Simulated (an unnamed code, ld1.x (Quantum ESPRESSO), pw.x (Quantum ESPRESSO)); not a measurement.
**molybdenum: does the RRKJ potential hold in the solid?**

Mo (Z = 42), norm-conserving RRKJ (Kleinman–Bylander form), made with ld1.x (Quantum ESPRESSO) 7.5 (PBE, scalar-relativistic). Core [Kr], reference 4d5 5s1 5p0. Waves: 5p (bound, empty): rc 4.20 bohr; 4d (bound): rc 1.50 bohr; 5s (bound): rc 3.62 bohr. Local part: the s channel. Core correction: a·sin(br)/r model core, default radius (core density twice the valence density). rho0 = 0.005.

Atomic tests: cutoffs needed: 40 Ry and 70 Ry (the cutoffs (Ry, on a coarse ladder) from which the occupation-weighted sum of valence levels, in a spherical-Bessel basis at the reference potential, stays within 10 and 1 mRy of its value at 400 Ry); ghost test: no extra level below or beside the all-electron valence levels (p, d, s, f tested) (spherical-Bessel basis up to 400 Ry, 20 bohr box); configuration tests: 1 of 7 tests not solved or not reliable.

Crystal test: fcc Mo in pw.x 7.5, no spin, 14³ k-points, Fermi–Dirac smearing 0.01 Ry, cutoffs 85/340 Ry. The reference is all-electron LAPW (unnamed code) with the same functional, mesh and smearing; V0 and B0 come from Birch–Murnaghan fits to the pressures at five volumes. Errors are pseudo minus all-electron; Δ is the rms difference of the E(V) curves that follow from these fits, minima aligned, over ±6 % about the mean V0. Mesh and smearing are coarse, so the numbers serve the comparison and aren't converged zero-temperature values; the lattice is a test structure that the element need not adopt.

| V (Å³/atom) | P all-electron (GPa) | P pseudo (GPa) |
| --- | --- | --- |
| 15.226 | 13.93 | 9.04 |
| 15.626 | 6.76 | 2.23 |
| 16.027 | 0.44 | -3.79 |
| 16.428 | -5.13 | -9.08 |
| 16.828 | -10.04 | -13.74 |

All-electron: a0 = 4.005 Å (V0 = 16.06 Å³/atom), B0 = 235.3 GPa.

Pseudopotential: mean pressure error (GPa): -4.26; a0 (Å): 3.981; a0 error (%): -0.60; B0 error (%): +2.2; Δ (meV/atom): 15.0. The largest radius (4.20 bohr) exceeds half the bond length (2.67 bohr), so the spheres overlap, which is one possible source of error among others. This is a poor potential for the solid. Atomic configuration tests: 1 of 7 tests not solved or not reliable.

At the middle volume, how do free energy and pressure move when the wave cutoff is lowered (ecutrho kept at four times it)?

| cutoff (Ry) | shift of F (meV/atom) | shift of P (GPa) |
| --- | --- | --- |
| 38 | +102.5 | -5.29 |
| 51 | +47.6 | -0.07 |
| 68 | +13.7 | -0.75 |

The run at the middle volume (104 k-points, 7 iterations) took about 10 s on one core of a shared host (Neoverse-V1, 32 threads, 247 GiB, load 19).
